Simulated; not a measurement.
## Notes on HBr

```yaml
crystal:
  lattice:
    - [-5.31038, -0.05661, 0.04955]
    - [-0.05842, -5.40671, -0.00573]
    - [-0.05575, 0.00625, 6.27515]
  atoms:
    - { symbol: H, position: [0.39756, 0.84002, 0.49795] }
    - { symbol: H, position: [0.92834, 0.82802, 0.99771] }
    - { symbol: H, position: [0.09116, 0.33997, 0.98620] }
    - { symbol: H, position: [0.57888, 0.28805, 0.47758] }
    - { symbol: Br, position: [0.22836, 0.00478, 0.49632] }
    - { symbol: Br, position: [0.73520, 0.98072, 0.01083] }
    - { symbol: Br, position: [0.27196, 0.49109, 0.01089] }
    - { symbol: Br, position: [0.71715, 0.51826, 0.51362] }
```

Level: r2SCAN, no spin polarisation; 500 eV; 4×4×3 (shifted by 0.5, 0.5, 0.5 steps) mesh; fermi-dirac occupations (width 0.1 eV); the program, fixed geometry.

Problem. Metal or insulator? Give the gap.

Solution. The gap on the k mesh is 5.50 eV; the mesh may miss the band edges, so the true gap of this level can be smaller.

Problem. Which element gives electrons and which takes them?

Solution. Bader charges in e: H +0.07 to +0.20, Br -0.21 to -0.06. In the mean H gives up most and Br takes most.

Problem. What does the stress say?

Solution. The pressure is 6.6 GPa (compression positive), so with the atoms held at these fractions the cell would first expand; the forces are large, so a full relaxation may end otherwise. The principal stresses 0.4, 5.3, 14.0 GPa differ, so its shape would change too.

Problem. Which orbitals make up the band edges?

Solution. Within 0.7 eV of the edges, the states project mainly on Br p (99 %) below the gap and on H s (48 %) and Br p (29 %) above it.

Origin: a strained cell with displaced atoms, so it need not be a known compound. Caveats: an odd or shifted mesh can miss the band edges, so this level's true gap may be smaller; atoms or cell far from equilibrium.

Time and hardware: the run behind this (8 atoms in its input) took 97 s of wall time on 2 threads (processor not recorded). The program was a development build.
